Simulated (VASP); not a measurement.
# ZrH (I4/mmm) in VASP: further runs, part 2 of 2

VASP 6.6.1. The steps go on from the part before.

### Step 3. Single point, r2SCAN

File INCAR:

```
SYSTEM = ZrH
PREC     = Accurate       ! precision mode
ENCUT    = 520            ! plane-wave cutoff, eV
EDIFF    = 1E-6           ! SCF threshold, eV
ISMEAR   = 0              ! smearing method
SIGMA    = 0.1            ! smearing width, eV
LREAL    = .FALSE.        ! projectors in reciprocal space
LASPH    = .TRUE.         ! aspherical terms in the spheres
NELM     = 150            ! most SCF steps
ALGO     = Normal         ! electronic algorithm
ISIF     = 2              ! what is computed and relaxed
LWAVE    = .FALSE.        ! write WAVECAR
LCHARG   = .FALSE.        ! write CHGCAR
METAGGA  = R2SCAN         ! meta-GGA
LMIXTAU  = .TRUE.
```

File KPOINTS:

```
Automatic mesh
0
G
  19 19 19
  0 0 0
```

File POSCAR:

```
ZrH                                     
1.0
   -1.5539274701      1.5539274701      2.5070095750
    1.5539274701     -1.5539274701      2.5070095750
    1.5539274701      1.5539274701     -2.5070095750
  Zr              H             
     1     1
Direct
     0.0000000000000000    0.0000000000000000    0.0000000000000000
     0.5000000000000000    0.5000000000000000    0.0000000000000000
```

Potentials or basis: VASP PAW PBE potentials, release 64 (Zr_sv, H).

Started as:

```sh
$ cat potpaw_PBE.64/Zr_sv/POTCAR potpaw_PBE.64/H/POTCAR > POTCAR
$ mpirun -np 1 vasp_std > vasp.out
```

OUTCAR:

```text
SYSTEM = ZrH
   PREC = Accurate
   ENCUT = 520
   EDIFF = 1E-6
   ISMEAR = 0
   LREAL = .FALSE.
   LASPH = .TRUE.
   NELM = 150
   ISIF = 2
   METAGGA = R2SCAN

 ion  position               nearest neighbor table
   1  0.000  0.000  0.000-   2 2.20   2 2.20   2 2.20   2 2.20
   2  0.500  0.500  0.000-   1 2.20   1 2.20   1 2.20   1 2.20

  LATTYP: Found a body centered tetragonal cell.
 ALAT       =     3.1078549402
 C/A-ratio  =     1.6133375741

  Lattice vectors:

 A1 = (  -1.5539274701,   1.5539274701,   2.5070095750)
 A2 = (   1.5539274701,  -1.5539274701,   2.5070095750)
 A3 = (   1.5539274701,   1.5539274701,  -2.5070095750)

Analysis of symmetry for initial positions (statically):
=====================================================================
 Subroutine PRICEL returns:
 Original cell was already a primitive cell.

 Routine SETGRP: Setting up the symmetry group for a
 body centered tetragonal supercell.

 Subroutine GETGRP returns: Found 16 space group operations
 (whereof 16 operations were pure point group operations)
 out of a pool of 16 trial point group operations.

The static configuration has the point symmetry D_4h.

Analysis of symmetry for dynamics (positions and initial velocities):
=====================================================================
 Subroutine PRICEL returns:
 Original cell was already a primitive cell.

 Routine SETGRP: Setting up the symmetry group for a
 body centered tetragonal supercell.

 Subroutine GETGRP returns: Found 16 space group operations
 (whereof 16 operations were pure point group operations)
 out of a pool of 16 trial point group operations.

The dynamic configuration has the point symmetry D_4h.

 Subroutine INISYM returns: Found 16 space group operations
 (whereof 16 operations are pure point group operations),
 and found     1 'primitive' translations

----------------------------------------------------------------------------------------

                                     Primitive cell

  volume of cell :      24.2146

  direct lattice vectors                    reciprocal lattice vectors
    -1.553927470  1.553927470  2.507009575     0.000000000  0.321765340  0.199440802
     1.553927470 -1.553927470  2.507009575     0.321765340  0.000000000  0.199440802
     1.553927470  1.553927470 -2.507009575     0.321765340  0.321765340  0.000000000

  length of vectors
     3.333838354  3.333838354  3.333838354     0.378562501  0.378562501  0.455044907

  position of ions in fractional coordinates (direct lattice)
     0.000000000  0.000000000  0.000000000
     0.500000000  0.500000000  0.000000000

  ion indices of the primitive-cell ions
   primitive index   ion index
                 1           1
                 2           2

----------------------------------------------------------------------------------------

 KPOINTS: Automatic mesh

Automatic generation of k-mesh.
 Grid dimensions read from file:
 generate k-points for:   19   19   19

 Generating k-lattice:

  Cartesian coordinates                     Fractional coordinates (reciprocal lattice)
     0.000000000  0.016935018  0.010496884     0.052631579  0.000000000 -0.000000000
     0.016935018  0.000000000  0.010496884     0.000000000  0.052631579 -0.000000000
     0.016935018  0.016935018  0.000000000     0.000000000  0.000000000  0.052631579

  Length of vectors
     0.019924342  0.019924342  0.023949732

  Shift w.r.t. Gamma in fractional coordinates (k-lattice)
     0.000000000  0.000000000  0.000000000

 Subroutine IBZKPT returns following result:
 ===========================================

 Found    550 irreducible k-points:

 Following reciprocal coordinates:
            Coordinates               Weight
  0.000000  0.000000  0.000000      1.000000
  0.052632 -0.000000  0.000000      8.000000
  0.105263 -0.000000  0.000000      8.000000
  0.157895  0.000000  0.000000      8.000000
  0.210526  0.000000  0.000000      8.000000
  0.263158 -0.000000  0.000000      8.000000
[... 16 lines left out ...]
 -0.315789  0.052632 -0.000000     16.000000
 -0.263158  0.052632 -0.000000     16.000000
 [... further k-points ...]
   k-points           NKPTS =    550   k-points in BZ     NKDIM =    550   number of bands    NBANDS=     10
   number of dos      NEDOS =    301   number of ions     NIONS =      2
   total plane-waves  NPLWV =  21952
   dimension x,y,z NGX =    28 NGY =   28 NGZ =   28
   dimension x,y,z NGXF=    56 NGYF=   56 NGZF=   56
   ions per type =               1   1
   NGX,Y,Z   is equivalent  to a cutoff of  13.96, 13.96, 13.96 a.u.
   NGXF,Y,Z  is equivalent  to a cutoff of  27.93, 27.93, 27.93 a.u.
 SYSTEM =  ZrH
   PREC   = accura    normal or accurate (medium, high low for compatibility)
   ISTART =      0    job   : 0-new  1-cont  2-samecut
   ICHARG =      2    charge: 1-file 2-atom 10-const
   ISPIN  =      1    spin polarized calculation?
   LNONCOLLINEAR =      F non collinear calculations
   LSORBIT =      F    spin-orbit coupling
   LASPH  =      T    aspherical Exc in radial PAW
   ENCUT  =  520.0 eV  38.22 Ry    6.18 a.u.   6.20  6.20  6.20*2*pi/ulx,y,z
   NELM   =    150;   NELMIN=  2; NELMDL= -5     # of ELM steps
   EDIFF  = 0.1E-05   stopping-criterion for ELM
   LREAL  =      F    real-space projection
[... 7 lines left out ...]
   TEBEG  =    0.0;   TEEND  =   0.0 temperature during run
   PSTRESS=    0.0 pullay stress
   NELECT =      13.0000    total number of electrons
   NUPDOWN=      -1.0000    fix difference up-down
   EMIN   =  10.00;   EMAX   =-10.00  energy-range for DOS
   EFERMI =   0.00;   METHOD = LEGACY
   ISMEAR =     0;   SIGMA  =   0.10  broadening in eV -4-tet -1-fermi 0-gaus
   EFERMI_NEDOS =   21; number of points for ismear=-14 and -15
   IALGO  =     38    algorithm
   IMIX   =      4    mixing-type and parameters
     AMIX     =   0.40;   BMIX     =  1.00
     AMIX_MAG =   1.60;   BMIX_MAG =  1.00
  volume/ion in A,a.u.               =      12.11        81.70
  Fermi-wavevector in a.u.,A,eV,Ry     =   1.330547  2.514369 24.087136  1.770355
  Thomas-Fermi vector in A             =   2.459625
   LORBIT       =      0    0 simple, 1 ext, 2 COOP (PROOUT), +10 PAW based schemes
   METAGGA = R2SCAN    functional components
   LHFCALC =     F    Hartree Fock is set to
   AEXX    =    0.0000 exact exchange contribution
   IVDW    =     0    specifies the selected vdW correction
   LEPSILON=     F    determine dielectric tensor
   LRPA    =     F    only Hartree local field effects (RPA)
 non-spin polarized calculation
 Gauss-broadening in eV      SIGMA  =   0.10
  energy-cutoff  :      520.00
  volume of cell :       24.21
 maximum number of plane-waves:       665
 NGX is ok and might be reduce to    28
   NGX = 13   NGY = 13   NGZ = 13

 number of electron      13.0000000 magnetization

 Free energy of the ion-electron system (eV)
  ---------------------------------------------------
  ext. energy  EPLUGINS =         0.00000000
  ---------------------------------------------------
  free energy    TOTEN  =       -26.94503285 eV

  energy without entropy =      -26.93820669  energy(sigma->0) =      -26.94161977

 E-fermi :   9.2572     XC(G=0): -12.2821

 val. band max:        9.2480938801   @ k =  -0.1579   0.1579   0.1579
 cond. band min:       9.2583872228   @ k =  -0.3684  -0.3684   0.3684
 fundamental gap:      0.0102933427
 Fermi energy:         9.2571955431

 k-point     1 :       0.0000    0.0000    0.0000
  band No.  band energies     occupation
      1     -41.1560      2.00000
      2     -18.0620      2.00000
      3     -18.0161      2.00000
      4     -18.0161      2.00000
      5       0.2277      2.00000
      6       9.1896      1.66102
      7      10.7815      0.00000
      8      10.7815      0.00000
      9      11.0656      0.00000
     10      13.5671      0.00000
[... 287 lines left out ...]
 k-point    24 :      -0.2632    0.0526   -0.0000
  band No.  band energies     occupation
      1     -41.0820      2.00000
      2     -18.5607      2.00000
      3     -18.1482      2.00000
      4     -18.0448      2.00000
      5       1.8923      2.00000
      6       8.4409      2.00000
      7       9.7201      0.00000
      8      10.9689      0.00000
      9      12.0069      0.00000
     10      12.6850      0.00000

 [... further k-points ...]

------------------------ aborting loop because EDIFF is reached ----------------------------------------

  FORCE on cell =-STRESS in cart. coord.  units (eV):
  Direction    XX          YY          ZZ          XY          YZ          ZX
  --------------------------------------------------------------------------------------
  -------------------------------------------------------------------------------------
  Total       -0.0067471     -0.0067471     -0.1743122      0.0000000     -0.0000000     -0.0000000
  in kB       -0.4464293     -0.4464293    -11.5334950      0.0000000     -0.0000000     -0.0000000
  external PRESSURE =      -4.1421179 kB  Pullay stress =       0.0000000 kB

 VOLUME and BASIS-vectors are now :
 -----------------------------------------------------------------------------
  energy-cutoff  :      520.00
  volume of cell :       24.21
      direct lattice vectors                 reciprocal lattice vectors
    -1.553927470  1.553927470  2.507009575     0.000000000  0.321765340  0.199440802
     1.553927470 -1.553927470  2.507009575     0.321765340  0.000000000  0.199440802
     1.553927470  1.553927470 -2.507009575     0.321765340  0.321765340  0.000000000

 POSITION                                       TOTAL-FORCE (eV/Angst)
 -----------------------------------------------------------------------------------
      0.00000      0.00000      0.00000         0.000000     -0.000000      0.000000
      0.00000      0.00000      2.50701        -0.000000      0.000000     -0.000000
 -----------------------------------------------------------------------------------
    total drift:                                0.000000     -0.000000     -0.000000

  FREE ENERGIE OF THE ION-ELECTRON SYSTEM (eV)
  ---------------------------------------------------
  free  energy   TOTEN  =       -26.9450328542 eV

  energy  without entropy=      -26.9382066850  energy(sigma->0) =      -26.94161977
```

It took 12 min on 1 thread of Intel Xeon 6975P-C (Granite Rapids), shared host; peak memory 0.29 GiB.

Results:

```yaml
Free_energy: -26.9450 eV
Pressure: -0.4 GPa
Band_gap_on_the_k_mesh: none (metal or under the smearing width)
```

Caveat: the PAW data sets were made with another functional, which shifts forces and pressure a little.

### Step 4. Relaxation of cell and atoms, PBE

File INCAR:

```
SYSTEM = ZrH
PREC = Accurate
ENCUT = 520
EDIFF = 1E-6
ISMEAR = 0
SIGMA = 0.1
LREAL = .False.
LASPH = .True.
NELM = 120
ALGO = Normal
ISIF = 3
LWAVE = .False.
LCHARG = .False.
GGA = PE
IBRION = 2
NSW = 90
EDIFFG = -0.01
```

File KPOINTS:

```
regular mesh
0
Gamma
  11 11 7
  0 0 0
```

File POSCAR:

```
ZrH
1.0
    2.2740000000     -2.3070000000      0.0000000000
    2.2740000000      2.3070000000      0.0000000000
    0.0000000000      0.0000000000      5.0020000000
Zr H
2 2
Direct
    0.0000000000      0.5000000000      0.5000000000
    0.5000000000      0.0000000000      0.0000000000
    0.5000000000      0.5000000000      0.7500000000
    0.5000000000      0.5000000000      0.2500000000
```

Potentials or basis: VASP PAW PBE potentials, release 64 (Zr_sv, H).

Started as:

```sh
$ cat potpaw_PBE.64/Zr_sv/POTCAR potpaw_PBE.64/H/POTCAR > POTCAR
$ mpirun -np 1 vasp_std > vasp.out
```

OUTCAR:

```text
SYSTEM = ZrH
   PREC = Accurate
   ENCUT = 520
   EDIFF = 1E-6
   ISMEAR = 0
   LREAL = .False.
   LASPH = .True.
   NELM = 120
   ISIF = 3
   GGA = PE
   IBRION = 2
   NSW = 90
   EDIFFG = -0.01

 ion  position               nearest neighbor table
   1  0.000  0.500  0.500-   3 2.05   4 2.05   3 2.05   4 2.05   2 3.38   2 3.38   2 3.38   2 3.38
                             2 3.40   2 3.40   2 3.40   2 3.40
   2  0.500  0.000  0.000-   3 2.05   4 2.05   3 2.05   4 2.05   1 3.38   1 3.38   1 3.38   1 3.38
                             1 3.40   1 3.40   1 3.40   1 3.40
   3  0.500  0.500  0.750-   1 2.05   2 2.05   2 2.05   1 2.05
   4  0.500  0.500  0.250-   1 2.05   2 2.05   2 2.05   1 2.05

  LATTYP: Found a base centered orthorhombic cell.
 ALAT       =     4.5480000000
 B/A-ratio  =     1.0145118734
 C/A-ratio  =     1.0998240985

  Lattice vectors:

 A1 = (   2.2740000000,  -2.3070000000,   0.0000000000)
 A2 = (   2.2740000000,   2.3070000000,   0.0000000000)
 A3 = (   0.0000000000,   0.0000000000,   5.0020000000)

Analysis of symmetry for initial positions (statically):
[... 185 lines left out ...]
 fundamental gap:      0.0140649012
 Fermi energy:         8.1701349567

 k-point     1 :       0.0000    0.0000    0.0000
  band No.  band energies     occupation
      1     -40.8073      2.00000
      2     -40.7079      2.00000
      3     -19.1599      2.00000
      4     -18.6766      2.00000
      5     -18.6637      2.00000
      6     -18.4924      2.00000
[... 457 lines left out ...]
      4     -18.8577      2.00000
      5     -18.7342      2.00000
      6     -18.6514      2.00000
[... 9 lines left out ...]
     16       9.8050      0.00000
     17      10.5704      0.00000

 [... further k-points ...]

------------------------ aborting loop because EDIFF is reached ----------------------------------------

  FORCE on cell =-STRESS in cart. coord.  units (eV):
  Direction    XX          YY          ZZ          XY          YZ          ZX
  --------------------------------------------------------------------------------------
  -------------------------------------------------------------------------------------
  Total        0.0167812     -0.0056642     -0.0257164      0.0000000      0.0000000      0.0000000
  in kB        0.5122963     -0.1729161     -0.7850722      0.0000000      0.0000000      0.0000000
  external PRESSURE =      -0.1485640 kB  Pullay stress =       0.0000000 kB

 VOLUME and BASIS-vectors are now :
 -----------------------------------------------------------------------------
  energy-cutoff  :      520.00
  volume of cell :       52.48
      direct lattice vectors                 reciprocal lattice vectors
     2.274000000 -2.307000000  0.000000000     0.219876869 -0.216731686  0.000000000
     2.274000000  2.307000000  0.000000000     0.219876869  0.216731686  0.000000000
     0.000000000  0.000000000  5.002000000     0.000000000  0.000000000  0.199920032

 POSITION                                       TOTAL-FORCE (eV/Angst)
 -----------------------------------------------------------------------------------
      1.13700      1.15350      2.50100         0.000000      0.000000      0.000000
      1.13700     -1.15350      0.00000        -0.000000      0.000000      0.000000
      2.27400      0.00000      3.75150         0.000000     -0.000000     -0.000000
      2.27400      0.00000      1.25050         0.000000     -0.000000     -0.000000
 -----------------------------------------------------------------------------------
    total drift:                                0.000000      0.000000     -0.000000

  FREE ENERGIE OF THE ION-ELECTRON SYSTEM (eV)
  ---------------------------------------------------
  free  energy   TOTEN  =       -25.5375091289 eV

  energy  without entropy=      -25.5257854719  energy(sigma->0) =      -25.53164730

 reached required accuracy - stopping structural energy minimisation
```

Wall time 46 s (1 thread of Intel Xeon 6975P-C (Granite Rapids), shared host); peak memory 0.24 GiB.

Results:

* Free energy: -25.5375 eV
* Pressure after relaxing: 0.0 GPa
* Band gap on the k mesh: none (metal or under the smearing width)

Final structure:
```xyz
4
Lattice="2.2740 -2.3070 0.0000 2.2740 2.3070 0.0000 0.0000 0.0000 5.0020" Properties=species:S:1:pos:R:3 pbc="T T T"
Zr    1.1370    1.1535    2.5010
Zr    1.1370   -1.1535    0.0000
H     2.2740    0.0000    3.7515
H     2.2740    0.0000    1.2505
```

Caveat: the relaxation stopped at its first step, so nothing moved.

### Step 5. Overview

```csv
task,level,cell,k mesh,gap on the mesh (eV),pressure (GPa)
relaxation of cell and atoms,PBE,relaxed,19 × 19 × 19,none,0.0
single point,r2SCAN,"I4/mmm, 12.11 Å³/atom",19 × 19 × 19,none,-0.4
relaxation of cell and atoms,PBE,relaxed,11 × 11 × 7,none,0.0
```

Alike in all rows: potentials or basis VASP PAW PBE potentials, release 64 (Zr_sv, H); no spin polarisation; cutoff (eV) 520; smearing gaussian 0.1 eV.

Caveats: the relaxation stopped at its first step, so nothing moved (some runs); the PAW data sets were made with another functional, which shifts forces and pressure a little (some runs).

Total energies depend on the potentials used, so only differences within one code and one set of settings carry meaning.
